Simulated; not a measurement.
Theory: DFT PBE, scalar-relativistic, plane waves, PAW. Settings: cutoff 420 eV, Γ-centred meshes spaced at most about 0.3 Å⁻¹, and about 0.25 Å⁻¹ or finer for metals (2π included), Gaussian smearing. Collinear spin in cells that started with moments and kept them past the coarse steps, no spin elsewhere.

These are static total energies at zero pressure.

Two forms of Eu₂Sb were relaxed alike.

A. (site moments Eu 7.0 (×2); Sb -0.1 μB)

```
CELL_PARAMETERS angstrom
0.00000 3.81919 3.81919
3.81919 0.00000 3.81919
3.81919 3.81919 0.00000
ATOMIC_POSITIONS crystal
Eu 0.25000 0.25000 0.25000
Eu 0.75000 0.75000 0.75000
Sb 0.00000 0.00000 0.00000
```

B. (site moments Eu 7.1 (×2) μB)

```
CELL_PARAMETERS angstrom
5.39680 0.00000 0.00000
-2.69840 4.67377 0.00000
0.00000 0.00000 3.52654
ATOMIC_POSITIONS crystal
Eu 0.33333 0.66667 0.50000
Eu 0.66667 0.33333 0.50000
Sb 0.00000 0.00000 0.00000
```

Problem. Which is lower in energy, and by how much?

Solution. A is lower, by 0.40 eV/atom. A has the anti-fluorite type, space group Fm-3m (No. 225), 37.1 Å³/atom and no gap on its mesh; B has space group P6/mmm (No. 191), 29.7 Å³/atom and no gap. Counting Sb atoms around Eu (those within 1.25 times the shortest such distance or 1.15 times the sum of covalent radii), A has Eu 4 and B has Eu 6. The lower one is the more open, so pressure narrows the difference. In A, around Eu lie 4 Sb at 3.31 Å and 6 Eu at 3.82 Å; around Sb lie 8 Eu at 3.31 Å. In B, Eu is surrounded by 3 Eu at 3.12 Å, 2 Eu at 3.53 Å and 6 Sb at 3.58 Å; Sb has 2 Sb at 3.53 Å and 12 Eu at 3.58 Å. Both come from invented guesses.

Spin–orbit coupling, which can matter for Sb, is left out. The 4f shell of Eu is treated without a Hubbard U, which places its levels poorly. The magnetic state reached may not be the lowest. Cells relaxed within their symmetry can be saddle points. Some structure types and database cells were kept out of the candidates from the start, so a known form may be missing.

Of two of the runs behind this (PBE cell relaxation; inputs of 3 atoms), the shorter took 97 s of wall time and the longer 4.6 min, on one thread of Arm Neoverse V1. Launch command: `dft run input.yaml --threads 1 --pin off --max-ram 2560MiB --backend cpu --events-out ev --progress --plain --runs-dir out`. The hosts were shared, and the program was a development build.
